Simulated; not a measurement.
**Ga2AsP: a single-point run**

Wanted: a converged single-point run for Ga2AsP, and a check of what comes out. The structure is shown as the input types it. The cell is built on a prototype (ordering on zincblende) and needn't be the phase found in nature.

Program: an electronic-structure code. Level of theory: density functional or hybrid calculation with the settings of its input, plane waves (as first typed). These are calculated values, not measurements.

1 further run of the same task is left out (for a known fault of the program). Runs told in other sessions of the task aren't counted.

**1. The starting structure**

The structure is tetragonal, space group P-4m2 (No. 115). The conventional cell has a = 3.931 Å, b = 3.931 Å, c = 5.553 Å, α = 90.00°, β = 90.00°, γ = 90.00°. P (site symmetry -4m2) has 4 Ga at 2.38 Å in its first shell of neighbours. Ga (site symmetry 2mm) is surrounded by 2 P at 2.38 Å and 2 As at 2.43 Å. As (site symmetry -4m2) has 4 Ga at 2.43 Å in its first shell of neighbours.

As a file:

```
CELL_PARAMETERS angstrom
3.93133 0.00000 0.00000
0.00000 3.93133 0.00000
0.00000 0.00000 5.55318
ATOMIC_POSITIONS crystal
P 0.00000 0.00000 0.00000
Ga 0.00000 0.50000 0.75853
As 0.50000 0.50000 0.50000
Ga 0.50000 0.00000 0.24147
```

**2. The calculation**

File input.yaml:

```yaml
crystal:
  lattice:
    - [3.931328001, 0.0, 0.0]
    - [0.0, 3.931328001, 0.0]
    - [0.0, 0.0, 5.5531814462]
  atoms:
    - { symbol: P, position: [0.0, 0.0, 0.0] }
    - { symbol: Ga, position: [0.0, 0.5, 0.7585251816] }
    - { symbol: As, position: [0.5, 0.5, 0.5] }
    - { symbol: Ga, position: [0.5, 0.0, 0.2414748184] }
kpoints:
  mp_grid: { grid: [4, 4, 4] }
hamiltonian:
  xc: pbe
scf:
  occupations: { method: fixed }
  n_extra_bands: 5
  max_iter: 58
output:
  forces: true
  stress: true
  eigenvalues: true
basis:
  ecutwfc: 120
```

On the command line:

```sh
dft run input.yaml --threads 4 --pin off --max-ram 3686MiB --backend cpu --events-out ev --progress --plain --runs-dir out
```

**Question.** How will this run end, and is anything wrong with its input?

This run ends as converged, with warnings (cutoff below recommended, unresolved pair at count). It gives a pressure of 37 GPa, which is large; a structure far from rest gives such values too, whatever the setting.

The suspect setting: basis.ecutwfc is 120. With so few plane waves the basis is incomplete by a wide margin. The potentials' recommended cutoff is 420 eV.

The test: delete basis.ecutwfc (the default then holds).

Cost: of two timed runs behind this (inputs of 4 atoms), the shorter took 0.95 s of wall time and the longer 3.2 s, on 4 threads of Arm Neoverse N1. For example: PBE single point, 3.2 s. The hosts were shared with other jobs. The program was a development build.
